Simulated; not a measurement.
BeCdO2 as one 4-atom ordering (P-4m2) on the zincblende lattice at its r2SCAN geometry, run at 4 levels of theory. (Calculated; non-magnetic; the phase may be known or hypothetical.)

The PBE+SOC input:
```yaml
crystal:
  lattice:
    - [2.9825476747, 0.0, 0.0]
    - [0.0, 2.9825476747, 0.0]
    - [0.0, 0.0, 4.8164429274]
  atoms:
    - { symbol: Be, position: [0.0, 0.0, 0.0] }
    - { symbol: O, position: [0.0, 0.5, 0.1730311153] }
    - { symbol: Cd, position: [0.5, 0.5, 0.5] }
    - { symbol: O, position: [0.5, 0.0, 0.8269688847] }
kpoints:
  mp_grid: { grid: [8, 8, 6] }
  band_path:
    path:
      - [0.0, 0.0, 0.0]
      - [0.0, 0.5, 0.0]
      - [0.5, 0.5, 0.0]
      - [0.0, 0.0, 0.5]
      - [0.0, 0.5, 0.5]
      - [0.5, 0.5, 0.5]
    npoints: 1
hamiltonian:
  xc: pbe
scf:
  occupations: { method: fermi_dirac, width: 0.02 }
  n_extra_bands: 10
magnetization:
  noncollinear: true
  spin_orbit: true
output:
  forces: true
  stress: true
  eigenvalues: true
```

Main results, then, where recorded, the levels near the gap in eV from the Fermi energy (columns number the bands from 0), one row a point of the path (Γ, X, M, Z, R, A):
```
Crystal: 4 atoms, lattice volume = 42.845 Å³
Symmetry: 8 space group operations + 8 with time reversal
Magnetic group: BNS 115.284 (UNI 944)
```
```
Basis set: ecut = 420 eV, 813 PW (Γ)
Bands: 44, of which v1, the nominal top of the filled ones, is band 34 counted from 1 (33 counted from 0)
k-points: 60 of 384 (time reversal used)
Free energy (F): -9486.420091 eV
Fermi energy:    10.067919 eV
--- Forces (eV/Å), atoms counted from 1 ---
  atom   1  Be      0.00000      0.00000      0.00000
  atom   2  O       0.00000      0.00000    -0.17315
  atom   3  Cd      0.00000      0.00000      0.00000
  atom   4  O       0.00000      0.00000      0.17315
--- Stress (GPa, compression-positive) ---
        4.178598       0.000000       0.000000
        0.000000       4.178598       0.000000
        0.000000       0.000000       5.118272
  P = ⅓ Tr σ = 4.4918 GPa (44.918 kbar)
```
```tsv
band_26	band_27	band_28	band_29	band_30	band_31	band_32	band_33	band_34	band_35	band_36	band_37	band_38	band_39
-3.458	-3.458	-2.149	-2.149	-0.517	-0.517	-0.509	-0.509	0.493	0.493	5.933	5.933	10.742	10.742
-3.026	-3.026	-2.820	-2.820	-2.689	-2.689	-0.844	-0.844	4.258	4.258	4.934	4.934	8.793	8.793
-3.526	-3.526	-2.542	-2.542	-2.526	-2.526	-2.141	-2.141	4.581	4.581	4.800	4.800	8.290	8.290
-2.981	-2.981	-2.966	-2.966	-0.996	-0.996	-0.984	-0.984	2.700	2.700	5.443	5.443	7.881	7.881
-2.715	-2.715	-1.687	-1.687	-1.612	-1.612	-0.762	-0.762	3.922	3.922	4.319	4.319	9.727	9.727
-3.409	-3.409	-3.246	-3.246	-3.205	-3.205	-2.132	-2.132	6.467	6.467	6.694	6.694	8.721	8.721
```

With PBE+SOC the gap is 1.00 eV and direct, at Γ.

r2SCAN. Against the first input these blocks differ (the band path and keys that only write files left aside):
```yaml
hamiltonian:
  xc: r2scan
scf:
  occupations: { method: fixed }
  n_extra_bands: 5
```
(magnetization left out)

```
Basis set: ecut = 500 eV, 1113 PW (Γ)
Bands: 22, of which v1, the nominal top of the filled ones, is band 17 counted from 1 (16 counted from 0)
k-points: 60 of 384 (time reversal used)
Free energy (F): -9500.901283 eV
Fermi energy:    9.208937 eV
--- Forces (eV/Å), atoms counted from 1 ---
  atom   1  Be      0.00000      0.00000      0.00000
  atom   2  O       0.00000      0.00000      0.00139
  atom   3  Cd      0.00000      0.00000      0.00000
  atom   4  O       0.00000      0.00000    -0.00139
--- Stress (GPa, compression-positive) ---
       -0.002222       0.000000       0.000000
        0.000000      -0.002222       0.000000
        0.000000       0.000000       0.025019
  P = ⅓ Tr σ = 0.0069 GPa (0.069 kbar)
```
```tsv
band_13	band_14	band_15	band_16	band_17	band_18	band_19
-2.990	-1.604	0.000	0.000	1.414	7.143	12.191
-2.483	-2.292	-2.210	-0.335	5.282	5.978	10.164
-3.084	-2.016	-2.016	-1.634	5.809	5.809	9.561
-2.499	-2.499	-0.482	-0.482	3.619	6.618	9.263
-2.234	-1.142	-1.102	-0.254	4.956	5.402	11.121
-2.957	-2.674	-2.674	-1.628	7.712	7.712	9.997
```

r2SCAN gives a direct gap of 1.41 eV at Γ. The mean stress is close to zero (0.01 GPa).

Q: Another run on the same cell gave
```
Basis set: ecut = 420 eV, 813 PW (Γ)
Bands: 22, of which v1, the nominal top of the filled ones, is band 17 counted from 1 (16 counted from 0)
k-points: 30 of 144 (time reversal used)
hybrid outer 1: dexx = +1.418e-2 eV, tail = 3.55e-5 eV
hybrid outer 2: dexx = +3.670e-7 eV, tail = 2.53e-8 eV, Δε = 3.29e-3 eV, ΔF = 1.28e-2 eV/Å
hybrid outer 3: dexx = +3.806e-10 eV, tail = 1.94e-10 eV, Δε = 1.41e-4 eV, ΔF = 1.09e-4 eV/Å
Free energy (F): -9487.116726 eV
Fermi energy:    8.428306 eV
--- Forces (eV/Å), atoms counted from 1 ---
  atom   1  Be      0.00000      0.00000      0.00000
  atom   2  O       0.00000      0.00000      0.17004
  atom   3  Cd      0.00000      0.00000      0.00000
  atom   4  O       0.00000      0.00000    -0.17004
--- Stress (GPa, compression-positive) ---
        0.170045       0.000000       0.000000
        0.000000       0.170045       0.000000
        0.000000       0.000000      -1.938042
  P = ⅓ Tr σ = -0.5327 GPa (-5.327 kbar)
```
```tsv
band_13	band_14	band_15	band_16	band_17	band_18	band_19
-3.112	-1.559	0.000	0.000	2.433	8.126	13.331
-2.557	-2.339	-2.280	-0.374	6.313	7.194	11.116
-3.300	-2.063	-2.063	-1.746	6.751	6.751	10.882
-2.604	-2.604	-0.513	-0.513	4.782	7.602	10.187
-2.303	-1.152	-1.093	-0.292	5.965	6.598	12.113
-3.102	-2.739	-2.739	-1.749	8.799	8.799	11.368
```
Which level of theory and mesh gave it?

A: It is HSE06, judged by the exchange loop and the size of the gap (a near hybrid could fit too), on 6×6×4; the blocks that differ from the first input, but for the band path:
```yaml
kpoints:
  mp_grid: { grid: [6, 6, 4] }
hamiltonian:
  xc: hse06
scf:
  occupations: { method: fixed }
  n_extra_bands: 5
```
(magnetization left out)
With HSE06 the gap is 2.43 eV and direct, at Γ. With the atoms held, the mean pressure is -0.5 GPa (compression positive). The stress of a hybrid is loosely converged here.

Q: Another run on the same cell gave
```
Basis set: ecut = 420 eV, 813 PW (Γ)
Bands: 22, of which v1, the nominal top of the filled ones, is band 17 counted from 1 (16 counted from 0)
k-points: 30 of 144 (time reversal used)
hybrid outer 1: dexx = +1.970e-2 eV, tail = 5.58e-5 eV
hybrid outer 2: dexx = +1.183e-6 eV, tail = 4.18e-8 eV, Δε = 4.91e-3 eV, ΔF = 1.02e-2 eV/Å
hybrid outer 3: dexx = +5.739e-10 eV, tail = 7.56e-10 eV, Δε = 3.37e-4 eV, ΔF = 2.43e-4 eV/Å
Free energy (F): -9486.691270 eV
Fermi energy:    8.041289 eV
--- Forces (eV/Å), atoms counted from 1 ---
  atom   1  Be      0.00000      0.00000      0.00000
  atom   2  O       0.00000      0.00000      0.17831
  atom   3  Cd      0.00000      0.00000      0.00000
  atom   4  O       0.00000      0.00000    -0.17831
--- Stress (GPa, compression-positive) ---
        0.121108       0.000000       0.000000
        0.000000       0.121108       0.000000
        0.000000       0.000000      -2.009531
  P = ⅓ Tr σ = -0.5891 GPa (-5.891 kbar)
```
```tsv
band_13	band_14	band_15	band_16	band_17	band_18	band_19
-3.132	-1.564	0.000	0.000	3.140	8.878	14.110
-2.579	-2.361	-2.294	-0.389	7.060	7.962	11.881
-3.327	-2.078	-2.078	-1.761	7.485	7.485	11.657
-2.622	-2.622	-0.523	-0.523	5.549	8.340	10.950
-2.318	-1.162	-1.101	-0.306	6.705	7.353	12.883
-3.124	-2.765	-2.765	-1.770	9.551	9.551	12.150
```
Which level of theory and mesh gave it?

A: It is PBE0, judged by the exchange loop and the size of the gap (a near hybrid could fit too), on 6×6×4; the blocks that differ from the first input, but for the band path:
```yaml
kpoints:
  mp_grid: { grid: [6, 6, 4] }
hamiltonian:
  xc: pbe0
scf:
  occupations: { method: fixed }
  n_extra_bands: 5
```
(magnetization left out)
PBE0 gives a direct gap of 3.14 eV at Γ. With the atoms held, the mean pressure is -0.6 GPa (compression positive). (The program warns that its thresholds are loose for a hybrid's stress.)

The hybrids run on coarser meshes, which limits their stresses and small splittings of levels.

Totals of different functionals, or with and without spin-orbit coupling, can't be compared.

Only the levels marked +SOC include spin-orbit coupling.

The meshes of the hybrids are coarse, so their gaps aren't converged to the digits shown.

Run times: 7 timed runs behind this (inputs of 4 atoms) took 5.3 to 63 s of wall time each (median 28 s), on 2 threads of Arm Neoverse V1. For example: PBE band structure, 5.3 s; r2SCAN single point, 9.4 s; r2SCAN relaxation, 28 s; PBE relaxation, 43 s; HSE06 single point, 62 s; PBE0 single point, 63 s. Launch command: `dft run input.yaml --threads 2 --pin off --max-ram 2211MiB --backend cpu --events-out ev --progress --plain --runs-dir out`. Each time covers all that its run computed. The hosts were shared, so the times are rough. The program was a development build.
